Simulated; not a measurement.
Level: PBE, with U_eff = 1.86 eV on Co d (all-electron-ortho-atomic projectors), spin-orbit coupling; 420 eV; 6×6×6 Γ-centred mesh; fermi-dirac occupations (width 0.1 eV); the program, fixed geometry.

Computed maps in the lattice plane spanned by b (left to right, 4.11 Å, 12 points from zero) and c (bottom to top, 4.11 Å, 12 points from zero), 90° apart, at height 0.500 along a. The fields are smooth PAW ones with compensation charges, not the true ones near nuclei.

Valence density. Digits on a logarithmic scale: 0 up to 0.03 e/Å³, each further digit a factor of 1.6, 9 from 1.3 e/Å³ up:
```
001479997410
111358985311
543346664334
875468986457
998689998689
999699999699
998689998689
875468986457
543346664334
111358985311
001479997410
001589998510
```

Spin density, x component. Ten even steps from '0' (-6.76 e/Å³) to '9' (0.00 e/Å³):
```
999999999999
999999999999
999999999999
999999999999
999999689999
999996069999
999998699999
999999999999
999999999999
999999999999
999999999999
999999999999
```

Task: The cell is KCoF3. Which atoms lie within 0.2 Å of this plane, and where (fractions of b and c)?

Result: Co at (0.50, 0.50), F at (0.50, 0.00), F at (0.00, 0.50). The whole cell:
```xyz
5
Lattice="4.1138 0.0000 0.0000 0.0000 4.1138 0.0000 0.0000 0.0000 4.1138" Properties=species:S:1:pos:R:3 pbc="T T T"
Co    2.0569    2.0569    2.0569
F     2.0569    2.0569    0.0000
F     0.0000    2.0569    2.0569
F     2.0569    0.0000    2.0569
K     0.0000    0.0000    0.0000
```

Magnetic state (reached from a saved solution, and it need not be the lowest): Co1 along (-0.58, -0.58, 0.57).

Origin: a known structure type with other elements, at an estimated volume, so it need not be a known compound.

Run time: the run behind this (5 atoms in its input) needed 2.1 min of wall time on 2 threads (processor not recorded). The program was a development build.
